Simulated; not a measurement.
## Te2Os: the effect of functional

The system is Te2Os.

```
CELL_PARAMETERS angstrom
0.00000 3.35547 3.35547
3.35547 0.00000 3.35547
3.35547 3.35547 0.00000
ATOMIC_POSITIONS crystal
Os 0.00000 0.00000 0.00000
Te 0.25000 0.25000 0.25000
Te 0.75000 0.75000 0.75000
```

The cell comes from a database or a generator and needn't be the stable form of this composition.

Alike in all runs:

```yaml
Program: an electronic-structure code
Task: band structure
Potentials_or_basis: built-in PAW
k_mesh: 7 × 7 × 7
Occupations: fermi-dirac, width 0.05 eV
Spin: no spin polarisation
```

| functional | cutoff | pressure (GPa) |
| --- | --- | --- |
| LDA | 420 eV (not typed: the program's choice for these potentials) | -13.5 |
| PBEsol | 420 eV (not typed: the program's choice for these potentials) | -11.8 |
| RPBE | 420 eV (not typed: the program's choice for these potentials) | -5.9 |
| revPBE | 420 eV (not typed: the program's choice for these potentials) | -6.4 |
| BLYP | 420 eV (not typed: the program's choice for these potentials) | -1.0 |
| r2SCAN | 500 eV (not typed: the program's choice for these potentials) | ? |

What does the run with functional r2SCAN give?

Pressure -9.1 GPa.

Caveats: the PAW data sets come from PBE, with cores solved anew for the run's functional, which leaves a small shift of forces and pressure.

Runs at the PBE level aren't shown here.

Wall-clock times with 3 atoms in the input: PBEsol band structure, 5 s; revPBE band structure, 5 s; LDA band structure, 5 s; RPBE band structure, 5.1 s; BLYP band structure, 7.7 s; r2SCAN band structure, 9.6 s. They ran on 2 threads of Arm Neoverse V1. The times give a sense of scale, and aren't a controlled comparison. The hosts were shared with other jobs. The program was a development build.
